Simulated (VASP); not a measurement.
# Ta, partial densities around the Fermi level: which settings are enough?

Ta, Im-3m (no. 229), 1 atom in the cell. LDA, partial densities in energy windows; PAW potentials Ta_pv (LDA set). VASP 6.6.1.

Wanted: states in the windows, as if all were filled within 5 %; shares of the elements in the window within 0.02.

POSCAR:
```
Ta
1.0
   -1.6512800000      1.6512800000      1.6512800000
    1.6512800000     -1.6512800000      1.6512800000
    1.6512800000      1.6512800000     -1.6512800000
Ta
1
Direct
    0.0000000000      0.0000000000      0.0000000000
```

The series start from k mesh: 14 × 14 × 14; Cutoff ENCUT (eV): 500; Smearing SIGMA (eV): 0.05. Each series keeps the choices made before it, and each single choice may use up half of a tolerance. Times cover all steps of a run.

## k mesh

| k mesh | States in the windows, as if all were filled, largest deviation against the largest value | Shares of the elements in the window, largest deviation | Time (s) |
|---|---|---|---|
| 6 × 6 × 6 | 28 % | 0.000 | 5.9 |
| 9 × 9 × 9 | 9 % | 0.000 | 7.8 |
| 14 × 14 × 14 | 4.2 % | 0.000 | 12 |
| 20 × 20 × 20 (reference) | 0 % | 0.000 | 26 |

Chosen: 20 × 20 × 20; the next looser run is off by more than half of the tolerance, so convergence isn't shown beyond this value.

## Cutoff ENCUT (eV)

| Cutoff ENCUT (eV) | States in the windows, as if all were filled, largest deviation against the largest value | Shares of the elements in the window, largest deviation | Time (s) |
|---|---|---|---|
| 300 | 0 % | 0.000 | 10 |
| 400 | 0 % | 0.000 | 21 |
| 500 | 0 % | 0.000 | 26 |
| 700 (reference) | 0 % | 0.000 | 50 |

Chosen: 300, the loosest value from which every tighter one stays within half of the tolerance.

## Smearing SIGMA (eV)

| Smearing SIGMA (eV) | States in the windows, as if all were filled, largest deviation against the largest value | Shares of the elements in the window, largest deviation | Time (s) |
|---|---|---|---|
| 0.2 | 4.5 % | 0.000 | 10 |
| 0.05 | 0 % | 0.000 | 10 |
| 0.02 (reference) | 0 % | 0.000 | 10 |

Chosen: 0.05.

These runs use the 20 × 20 × 20 mesh, and narrower widths need denser meshes.

## All choices together

| Input | States in the windows, as if all were filled, largest deviation against the largest value | Shares of the elements in the window, largest deviation |
|---|---|---|
| program defaults, k points 0.5 per Å apart (naive) | 33 % | 0.000 |
| chosen settings | 0 % | 0.000 |
| reference settings throughout | 0 % | 0.000 |

The chosen settings stay within the tolerance of the reference run, but the reference itself isn't shown to be converged in: k mesh.

Values of the reference run: States in the windows, as if all were filled: 0.7185, 1.524, 0.7398, 1.296 electrons a cell; Shares of the elements in the window: 1, 1, 1, 1.

## The input

INCAR.step1:
```
  ALGO = Normal
  EDIFF = 1E-6
  ENCUT = 300
  GGA = CA
  ISMEAR = 0
  KPAR = 2
  LASPH = True
  LCHARG = False
  LMAXMIX = 4
  LREAL = False
  LWAVE = True
  NBANDS = 16
  NELM = 120
  PREC = Accurate
  SIGMA = 0.05
```

INCAR.step2, as INCAR.step1 but for:
```
- KPAR = 2
- LWAVE = True
+ EINT = -0.25 0.25
+ ISTART = 1
+ LPARD = True
+ LWAVE = False
+ NBMOD = -3
```

INCAR.step3, as INCAR.step2 but for:
```
- EINT = -0.25 0.25
+ EINT = -1 0
```

INCAR.step4 to INCAR.step5 change the same tag again: EINT = 0 1, -2 -1.

KPOINTS:
```
Automatic mesh
0
Gamma
  20 20 20
  0 0 0
```

Commands (each step's output is kept before the next begins):
```
cat potpaw_LDA.64/Ta_pv/POTCAR > POTCAR
cp INCAR.step1 INCAR
mpirun -np 2 vasp_std > vasp.out
cp INCAR.step2 INCAR
mpirun -np 1 vasp_std > vasp.out
cp INCAR.step3 INCAR
mpirun -np 1 vasp_std > vasp.out
cp INCAR.step4 INCAR
mpirun -np 1 vasp_std > vasp.out
cp INCAR.step5 INCAR
mpirun -np 1 vasp_std > vasp.out
```

The chosen input took VASP 6.6.1 10 s on 2 cores (Intel Xeon Platinum 8259CL @ 2.50GHz (Skylake/Cascade Lake)), a shared host.
